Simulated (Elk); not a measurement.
A metal with nuclear charge 46.77 (Pd–Ag)

The nuclei carry fractional charges, and the cell as many electrons: an alchemical model of alloying.

Elk 11.2.3 (with local patches), all-electron APW+lo, PBE, scalar-relativistic bands, R·Kmax = 7.5, lmax = 8, energies extrapolated to zero smearing, Fermi–Dirac smearing of 0.082 eV, spheres of 2.53 bohr, meshes bcc 17×17×17, fcc 16×16×16, hcp 15×15×8; all structures at 17.26 Å³/atom, hcp at c/a = 1.62. For eight real non-magnetic metals such differences agreed with a second LAPW code within 2 meV/atom on the same meshes, but the meshes themselves leave up to 10 meV/atom. N(EF) comes from the interpolated density of states. The volume was set, not relaxed.

| structure | E − E(bcc, no spin) (meV/atom) | N(EF), interpolated DOS (states/eV/atom) |
| --- | --- | --- |
| bcc | 0.0 | 0.26 |
| fcc | ? | 0.26 |
| hcp | -23.3 | 0.26 |

Task: Fill in "E − E(bcc, no spin) (meV/atom)" for the row "fcc".

Result: -41.7.

Cost: 3 timed runs behind this took 18 to 41 s of wall time each, on one thread of Arm Neoverse V1. Launch command: `OMP_NUM_THREADS=1 elk`. The hosts were shared, so the times are rough.
